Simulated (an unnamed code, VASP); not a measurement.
# Al16H21Cl3O33 (hydroxylated alpha-Al2O3(0001) with 3 of its OH changed to Cl): VASP beside the unnamed code, part 3 of 3

One calculation is typed for both programs; each brings its own data sets. How far apart do they land? The cell is taken from a series of runs on this material, whose earlier steps may have relaxed, scaled, displaced or heated it; both programs get it as it stands.

VASP 6.6.1 and the unnamed code.

So far: unnamed code: single point, RPBE with D3(BJ), pair 1; Side by side; VASP: single point, RPBE with D3(BJ), pair 2; the unnamed code: single point, RPBE with D3(BJ), pair 2; Comparison; VASP: single point, RPBE with D3(BJ), pair 3.

## (9) the unnamed code: single point, RPBE with D3(BJ), pair 3

Level of this step: the unnamed code beside VASP: Kohn-Sham DFT, plane waves, RPBE with D3(BJ) (unnamed code).

The same cell, functional, mesh and smearing now go to the unnamed code, which takes its cutoff from its data sets.

The cell is taken from a series of runs on this material, whose earlier steps may have relaxed, scaled, displaced or heated it; both programs get it as it stands.

The input, input.yaml:

```yaml
crystal:
  lattice:
    - [9.58, 0.0, 0.0]
    - [-4.79, 8.29652, 0.0]
    - [0.0, 0.0, 22.3]
  atoms:
    - { symbol: Al, position: [0.00466, 0.99967, 0.14506] }
    - { symbol: Al, position: [0.33732, 0.17516, 0.22649] }
    - { symbol: Al, position: [0.17243, 0.33447, 0.1296] }
    - { symbol: Al, position: [0.16802, 0.33455, 0.24633] }
    - { symbol: O, position: [0.16027, 0.99713, 0.08897] }
    - { symbol: O, position: [0.00684, 0.15992, 0.09075] }
    - { symbol: O, position: [0.34593, 0.35099, 0.08852] }
    - { symbol: Cl, position: [0.50431, 0.15871, 0.31022] }
    - { symbol: O, position: [0.3292, 0.31882, 0.27874] }
    - { symbol: Cl, position: [0.16866, 0.00622, 0.3069] }
    - { symbol: O, position: [0.01995, 0.33908, 0.18504] }
    - { symbol: O, position: [0.17251, 0.17912, 0.18476] }
    - { symbol: O, position: [0.32526, 0.49595, 0.1873] }
    - { symbol: Al, position: [0.0072, 0.50402, 0.14341] }
    - { symbol: Al, position: [0.34143, 0.6789, 0.22409] }
    - { symbol: Al, position: [0.18068, 0.84177, 0.1301] }
    - { symbol: Al, position: [0.17097, 0.83393, 0.24434] }
    - { symbol: O, position: [0.15963, 0.49363, 0.08782] }
    - { symbol: O, position: [0.02168, 0.67046, 0.08692] }
    - { symbol: O, position: [0.35142, 0.85359, 0.08948] }
    - { symbol: Cl, position: [0.48679, 0.66381, 0.30391] }
    - { symbol: O, position: [0.32925, 0.8183, 0.27756] }
    - { symbol: Cl, position: [0.15267, 0.49657, 0.31622] }
    - { symbol: O, position: [0.01785, 0.8364, 0.18623] }
    - { symbol: O, position: [0.17005, 0.67895, 0.18516] }
    - { symbol: O, position: [0.32738, 0.99645, 0.18718] }
    - { symbol: Al, position: [0.5093, 0.00478, 0.14351] }
    - { symbol: Al, position: [0.84081, 0.16904, 0.22782] }
    - { symbol: Al, position: [0.67219, 0.33892, 0.12895] }
    - { symbol: Al, position: [0.67605, 0.32734, 0.24368] }
    - { symbol: O, position: [0.66384, 0.00015, 0.08961] }
    - { symbol: O, position: [0.51036, 0.16528, 0.08959] }
    - { symbol: O, position: [0.8434, 0.354, 0.08652] }
    - { symbol: O, position: [0.99358, 0.17374, 0.2785] }
    - { symbol: O, position: [0.83394, 0.31745, 0.27776] }
    - { symbol: O, position: [0.67633, 0.01135, 0.27646] }
    - { symbol: O, position: [0.52075, 0.33724, 0.18761] }
    - { symbol: O, position: [0.67283, 0.18257, 0.18431] }
    - { symbol: O, position: [0.82652, 0.49188, 0.18255] }
    - { symbol: Al, position: [0.50269, 0.50417, 0.14446] }
    - { symbol: Al, position: [0.84397, 0.66301, 0.22248] }
    - { symbol: Al, position: [0.67546, 0.84003, 0.1284] }
    - { symbol: Al, position: [0.6799, 0.84116, 0.2462] }
    - { symbol: O, position: [0.65707, 0.49809, 0.08752] }
    - { symbol: O, position: [0.50793, 0.66727, 0.0914] }
    - { symbol: O, position: [0.84665, 0.84777, 0.08921] }
    - { symbol: O, position: [0.99192, 0.67199, 0.27695] }
    - { symbol: Cl, position: [0.8302, 0.85467, 0.33011] }
    - { symbol: Cl, position: [0.68248, 0.51048, 0.30503] }
    - { symbol: O, position: [0.52129, 0.83501, 0.18523] }
    - { symbol: O, position: [0.6753, 0.68008, 0.19057] }
    - { symbol: O, position: [0.82938, 0.98589, 0.18728] }
    - { symbol: H, position: [0.10072, 0.95211, 0.05214] }
    - { symbol: H, position: [0.02722, 0.13622, 0.05062] }
    - { symbol: H, position: [0.34563, 0.24834, 0.08789] }
    - { symbol: H, position: [0.42707, 0.4141, 0.29241] }
    - { symbol: H, position: [0.11226, 0.45217, 0.0489] }
    - { symbol: H, position: [0.07383, 0.66516, 0.05041] }
    - { symbol: H, position: [0.35782, 0.75476, 0.0872] }
    - { symbol: H, position: [0.42901, 0.91739, 0.28785] }
    - { symbol: H, position: [0.76923, 0.09854, 0.08726] }
    - { symbol: H, position: [0.52907, 0.13152, 0.05089] }
    - { symbol: H, position: [0.85345, 0.41008, 0.04919] }
    - { symbol: H, position: [0.98449, 0.07748, 0.29734] }
    - { symbol: H, position: [0.93526, 0.40509, 0.29408] }
    - { symbol: H, position: [0.70931, 0.03852, 0.31787] }
    - { symbol: H, position: [0.59222, 0.45573, 0.05152] }
    - { symbol: H, position: [0.51641, 0.64793, 0.04939] }
    - { symbol: H, position: [0.84097, 0.74282, 0.0878] }
    - { symbol: H, position: [0.96917, 0.68481, 0.31825] }
kpoints:
  mp_grid: { grid: [1, 1, 1] }
hamiltonian:
  xc: rpbe
  dispersion: d3bj
scf:
  occupations: { method: fermi_dirac, width: 0.025 }
output:
  forces: true
```

On the command line:

```console
$ dft run input.yaml --threads 4 --pin off --max-ram 8192MiB --backend cpu --events-out ev --progress --plain --runs-dir out
```

Numbers of over 12 decimals in the logs are rounded to 6 here.

Output:

```text
[...]
Crystal: 70 atoms, lattice volume = 1772.419 Å³
Basis set: ecut = 420 eV, 34605 PW (Γ), exchange–correlation on 144×144×300 points (8 copies of the dense FFT grid, shifted against one another)
Bands: 214, of which v1, the nominal top of the filled ones, is band 144 counted from 1 (143 counted from 0)
Symmetry: 1 space group operations
[...]
k-points: 1
[...]
atom   5  O      0.09454069     0.05900968    -0.09924241
  atom   6  O     -0.11665622     0.01698667    -0.17208856
  atom   7  O      0.16701449    -0.03041065     0.14237011
  atom   8  Cl    -0.12731281     0.02574575    -0.32965243
[...]
atom  67  H      0.02421675     0.03183408     0.25688169
  atom  68  H      0.10914656     0.00608206     0.24185781
  atom  69  H     -0.10349998     0.22792117    -0.00409209
  atom  70  H      0.00223371     0.01898068    -0.15117226
  max |Σ_I F_I| component: 9.51e-5 eV/Å
[key lines of the parts left out:]
SCF converged after 8 iterations
Free energy (F): -32605.972482 eV
Fermi energy:    0.396549 eV
```

It took 7.4 s on 4 threads of Arm Neoverse V2, shared host; peak memory 1.6 GiB.

## (10) Differences

Compared:

```tsv
quantity	unnamed code	VASP	difference
gap on the k mesh (eV)	2.593	2.596	-0.003
```

Forces on 10 of the 70 atoms, those with the largest forces and the largest differences (eV/Å; atoms numbered as in POSCAR):

```tsv
atom	unnamed code x, y, z	VASP x, y, z
Al3	-0.198, -0.133, 0.566	-0.209, -0.121, 0.569
Al4	0.003, 0.129, -0.427	-0.016, 0.129, -0.393
Al10	0.031, -0.028, -0.431	0.018, -0.020, -0.422
Al11	0.024, -0.356, 0.213	0.026, -0.359, 0.231
Al13	0.031, -0.077, 0.680	0.013, -0.059, 0.686
Al15	0.099, 0.257, 0.575	0.069, 0.260, 0.556
O18	-0.117, 0.017, -0.172	-0.109, 0.050, -0.062
O41	0.033, -0.163, 0.163	0.066, -0.137, 0.276
Cl51	-0.013, -0.143, -0.386	-0.025, -0.150, -0.407
H58	-0.059, 0.006, 0.223	-0.010, -0.001, 0.117
```

The forces differ by 42 meV/Å r.m.s., which is 28.5 % of the r.m.s. force of 0.148 eV/Å (both taken over all components). A gap on the mesh is an upper bound, since the band edges may lie between its points. Where the cell holds vacuum, a pressure given here is an average over it and none of the material.

## (11) Summary of results

* r.m.s. force difference (single point, RPBE with D3(BJ), pair 1): 46 meV/Å
* r.m.s. force difference (single point, RPBE with D3(BJ), pair 2): 44 meV/Å
* r.m.s. force difference (single point, RPBE with D3(BJ), pair 3): 42 meV/Å

The r.m.s. force difference is 46 meV/Å (single point, RPBE with D3(BJ), pair 1), beyond the 12 meV/Å picked in this series as the mark of a large difference. What causes the difference of the single point, RPBE with D3(BJ), pair 1 pair stays open here. What causes the difference of the single point, RPBE with D3(BJ), pair 2 pair stays open here. What causes the difference of the single point, RPBE with D3(BJ), pair 3 pair stays open here. 6 further pairs of this series are not shown here. How closely two codes agree says nothing of how well the functional describes the real material.

[Lines on the potential files, build, host, timing and source positions are cut from VASP's logs without a mark.]

[Logs are printed without paths, hosts, clocks, repeated set-up lines and the standing remarks that a program may print on its own settings, such as how far it seeks lower states.]

[Hosts, paths, dates, database ids (printed as entryN), source tags and the programs' standing remarks are cut or masked in the printed files.]

[VASP runs that did not converge can be left out without a line of their own.]
